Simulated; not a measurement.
Free-standing sheet of BSbH2 (a trial structure of the chair type), relaxed with PBE+D3(BJ):

```
B Sb H
1.0
     3.73163    0.00000    0.00000
    -1.86582    3.23169    0.00000
     0.00000    0.00000   32.00000
B Sb H
1 1 2
Cartesian
  0.0000 2.1545 16.3076
  1.8658 1.0772 15.6718
  0.0000 2.1545 17.5146
  1.8658 1.0772 13.9560
```

The calculation used an electronic-structure code, DFT PBE+D3(BJ), scalar-relativistic, plane waves, PAW. Settings: cutoff 420 eV, Γ-centred mesh 9×9×1 on the computed 4-atom cell, Gaussian smearing of 0.02 eV; no spin polarisation. No periodic images along c.

| Quantity | Value |
| --- | --- |
| Band gap on the sampled k points | 2.68 eV |
| Least direct gap | 2.68 eV (the gap is direct) |
| Ionisation potential from the Kohn-Sham band edge | 4.96 eV (top face), 4.63 eV (bottom face) |
| Electron affinity from the Kohn-Sham band edge | 2.28 eV (top face), 1.95 eV (bottom face) |

Q: What does r2SCAN give at the same atoms (9×9×1 mesh, 500 eV)?

A: Band gap on the sampled k points 2.92 eV; least direct gap 2.92 eV (the gap is direct); ionisation potential from the Kohn-Sham band edge 5.08 eV (top face), 4.73 eV (bottom face); electron affinity from the Kohn-Sham band edge 2.16 eV (top face), 1.81 eV (bottom face).

Spin-orbit coupling is left out, which matters for the bands of heavy elements.

Wall times with 4 atoms in the input: r2SCAN single point, 38 s; PBE+D3(BJ) single point, 2.2 min. They ran on one thread (processor not recorded). The times give a sense of scale, and aren't a controlled comparison. The program was a development build.
